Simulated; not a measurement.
## CaMg₃F₈ (fluorite sites, Cmmm) by several functionals

All numbers come from a plane-wave code. Spin-unpolarised throughout. Whether this structure exists isn't addressed.

The cell is a 12-atom cell of CaMg₃F₈ built on the fluorite structure (relaxed group Cmmm); cell and atoms were relaxed with r2SCAN. Space group Cmmm (No. 65), orthorhombic; a = 7.112 Å, b = 10.160 Å, c = 3.588 Å in the conventional setting, 10.80 Å³ an atom. Around Mg lie 8 F at 2.11–2.21 Å; around F lie 3 Mg at 2.14–2.18 Å and 1 Ca at 2.29 Å; around Ca lie 8 F at 2.28–2.29 Å; around F lie 4 Mg at 2.17–2.21 Å; around F lie 2 Mg at 2.11 Å and 2 Ca at 2.28 Å; around Mg lie 8 F at 2.14–2.17 Å.

Relaxed lattice by functional, symmetry kept:
```tsv
functional	k mesh	a (Å)	b (Å)	c (Å)	volume (Å³/atom)
PBE	4×4×6	7.214	10.304	3.643	11.28
r2SCAN	4×4×6	7.112	10.160	3.588	10.80
PBEsol	4×4×6	7.122	10.167	3.593	10.84
```

Gaps on the r2SCAN cell, each the least over its mesh and the special points:
```
 level  k mesh  gap (eV)      kind  edges  least direct gap (eV)
   PBE   4×4×8      6.40    direct      Γ                   6.40
r2SCAN   4×4×8      7.19    direct      Γ                   7.19
 HSE06   4×4×4      8.56  indirect  T → Γ                   8.56
  PBE0   4×4×4      9.32  indirect  T → Γ                   9.32
```
PBE: smearing of 0.02 eV; the others have fixed occupations.
Wave cutoffs: 420 eV, 500 eV (r2SCAN).

With HSE06 the valence top lies at T and the conduction bottom at Γ, 8.556 eV higher; the smallest vertical gap, at Γ, is 8.562 eV. Least and direct gap differ so little that the kind isn't settled.

r2SCAN covers 37 % of the step from PBE to HSE06. Direct and least gap lie within 0.04 eV at some levels, so the kind of gap isn't settled.

On the PBEsol cell (a = 7.122 Å, b = 10.167 Å, c = 3.593 Å), with PBEsol: One optical level at Γ is imaginary (110i cm⁻¹, printed negative): the cell isn't a minimum and would distort. ε∞: 2.23, 2.24 and 2.23 along x, y and z. Born charges, averaged over directions: Mg +2.12 to +2.15, F -1.12 to -1.08, Ca +2.35 e. The program notes that the ground state's band table doesn't vouch for all the bands that the response reads.

The meshes of the hybrids are coarse, so their gaps aren't converged to the digits shown.

Timing: 8 timed runs behind this took 6.2 to 49 s of wall time each (median 19 s), on one NVIDIA H100 GPU, with 2 threads of AMD EPYC 7R13 (Zen 3). Among them: PBEsol relaxation, 6.2 s; r2SCAN single point, 9.8 s; PBE relaxation, 16 s; r2SCAN relaxation, 21 s; PBE0 single point, 40 s; HSE06 single point, 49 s. Each time covers all that its run computed. The hosts were shared, so the times are rough. The program was a development build.
